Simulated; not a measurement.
input.yaml

```yaml
crystal:
  lattice:
    - [-2.0888619157, 2.0888619157, 2.0888619157]
    - [2.0888619157, -2.0888619157, 2.0888619157]
    - [2.0888619157, 2.0888619157, -2.0888619157]
  atoms:
    - { symbol: La, position: [0.0, 0.0, 0.0] }
hamiltonian:
  xc: pbe
  pseudopotentials:
    kind: paw
    paw:
      La: "pseudopotentials/La.paw"
basis:
  ecutwfc: 420
  fft_grid_basis: typed
kpoints:
  mp_grid: { grid: [12, 12, 12], shift: [0, 0, 0] }
magnetization:
  spin_polarized: false
scf:
  occupations: { method: fermi_dirac, width: 0.1 }
  lower_state_search: "off"
output:
  stress: true
```

and its output:

```
Engine: dft, x86_64-unknown-linux-gnu
Pseudopotentials: kind: paw
Pseudopotential: La, paw, valence charge 11, recommended cutoff 420 eV (normal) 
Functional definition: PBE
  parameter kappa = 0.804
  parameter beta = 0.06672455060314922
  exchange = pbe_x(kappa = kappa, mu = beta*pi^2/3)
  correlation = pbe_c(beta = beta)
Crystal: 1 atoms, lattice volume = 36.458 Å³
Basis set: ecut = 420 eV, 683 PW (Γ)
Bands: 10, of which v1, the nominal top of the filled ones, is band 6 counted from 1 (5 counted from 0)
Symmetry: 48 space group operations
Space group: Im-3m (ITA 229), of the structure as read, at distance tolerance 3.3e-5 Å
k-points: 72 of 1728
Non-local potential: La, projectors of the file, l = 0: 3, l = 1: 2, l = 2: 2, l = 3: 3
PAW form: soft (Blöchl's): semilocal exchange-correlation on the pseudo side does not see the compensation charge
PAW one-centre angular grid: La, 590 points (default); XC on 64 Gauss nodes
Initial density: superposition of atomic densities (neutral atoms: chi_scale 0, normalization atom), corrected by the library's trained network
Initial wavefunctions: pseudopotential atomic-orbital guess
Functional: x = pbe(κ = 0.804, μ = 0.2195149727645171), c = pbe(β = 0.06672455060314922)
SCF iter   1: F=—  HF=-6250.008225 eV  |F-HF|=—  |Δ(HF+E_count)|=         —  Δρ=2.28e-3  dr2=1.03e-3  ethr=1.77e-3  ⟨swp⟩=4.0  Hψ=3383  notcnv=0
SCF iter   2: F=—  HF=-6250.008582 eV  |F-HF|=—  |Δ(HF+E_count)|=   3.57e-4  Δρ=1.22e-3  dr2=2.28e-4  ethr=9.37e-6  ⟨swp⟩=2.0  Hψ=1669  notcnv=0
SCF iter   3: F=—  HF=-6250.008902 eV  |F-HF|=—  |Δ(HF+E_count)|=   3.20e-4  Δρ=2.22e-4  dr2=6.99e-6  ethr=2.07e-6  ⟨swp⟩=2.1  Hψ=1119  notcnv=0
SCF iter   4: F=—  HF=-6250.008919 eV  |F-HF|=—  |Δ(HF+E_count)|=   1.78e-5  Δρ=3.64e-5  dr2=2.43e-7  ethr=6.36e-8  ⟨swp⟩=2.0  Hψ=1136  notcnv=0
iter 5 did not close the SCF: its close was put off for the readings that it lacked (scf_convergence_deferred on its scf_iter line)
SCF iter   5: F=-6250.008920 eV  HF=-6250.008920 eV  |F-HF|=1.44e-8  |Δ(HF+E_count)|=   2.21e-7  Δρ=9.04e-6  dr2=1.20e-8  ethr=2.21e-9  ⟨swp⟩=3.0  Hψ=1217  notcnv=0
SCF iter   6: F=-6250.008920 eV  HF=-6250.008920 eV  |F-HF|=2.54e-10  |Δ(HF+E_count)|=   1.50e-8  Δρ=1.27e-6  dr2=4.46e-10  ethr=1.09e-10  ⟨swp⟩=1.8  Hψ=2242  notcnv=0
SCF 1 converged in 6 iterations: F = -6250.008920 eV  dr2 = 4.46e-10
SCF converged after 6 iterations
Free energy (F): -6250.008920 eV
Harris-Foulkes:  -6250.008920 eV  (|F-HF|=2.54e-10)
Internal energy: -6249.923455 eV  (E = F + TS)
E sigma→0 (E₀):  -6249.966187 eV
Entropy (-TS):   -0.085465 eV (-85.465 meV/atom)
Fermi energy:    11.261079 eV
--- Per-component energies (eV) ---
  E_band       = -42.395810
  E_kinetic    = 193.483504
  E_local      = -327.725352  (includes V_loc(G=0)·N_el)
  E_nonlocal   = 94.562997
  E_hartree    = 103.835828
  E_xc         = -139.432400
  E_vxc        = -147.713916  (∫ρ·V_xc dr)
  E_paw        = -5415.760595  (= ΣΔE_a)
  E_vpaw       = -62.674834  (= ΣTr[D̂ρ^β])
  E_aug_tail   = -0.000000  (compensation charges beyond the density's cutoff)
  E_ewald      = -758.887436
  E_smearing   = -0.085465  (= −TS)
  E_closure    = 0.000000  (closes the sum)
  Σ components = -6250.008920   (vs F -6250.008920, Δ=0.00e0)
--- Stress (GPa, compression-positive) ---
        1.135948      -0.000000       0.000000
        0.000000       1.135948      -0.000000
        0.000000      -0.000000       1.135948
  P = ⅓ Tr σ = 1.1359 GPa (11.359 kbar)
```

Command:

```sh
dft run input.yaml --threads 1 --pin off --max-ram 3584MiB --backend cpu --events-out ev --progress --plain --runs-dir out
```

On 1 thread of Intel(R) Xeon(R) Platinum 8259CL CPU @ 2.50GHz (Skylake/Cascade Lake) (shared host) this took about 2.6 s of wall time and 2.3 s of CPU time.
